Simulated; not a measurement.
# A sheet of GaPH2 under strain

A free-standing layer, 4 atoms in a cell of 3.878 × 3.878 Å at 120° (chair type), 3.76 Å between its outer nuclei, built from a prototype, its stability not tested in these runs. The program: PBE+D3(BJ), PAW, 420 eV, 9×9×1 mesh. It is strained by x per cent equally along both axes, atoms relaxed; y is the tensile stress along x per length. The small cell can't ripple, as a free sheet would under compression.

```tsv
x (%)	y (N/m)
-4.0	-2.83
-2.0	-1.31
0.0	0.00
2.0	1.11
4.0	?
7.0	3.10
```

Task: Fit y = c1 x + c2 x² to the other rows, give the stiffness, and predict the missing row.

Result: Least squares on the rows shown. y = 0.6102 x − 0.02396 x². The stiffness C11 + C12 is 100 c1 = 61 N/m, and the parabola would peak at x = 13 %, far outside the rows, so that is no strength. At x = 4.0 the fit asked for gives 2.06 N/m. The run gave 2.03 N/m, so the fit is 0.03 N/m too high, a small miss on the scale of the series.

Wall times with 4 atoms in the input, where recorded: PBE+D3(BJ) cell relaxation, 36 s; PBE+D3(BJ) relaxation (5 runs), 31 to 52 s each. They ran on one thread (processor not recorded). This isn't a like-for-like benchmark. The program was a development build.
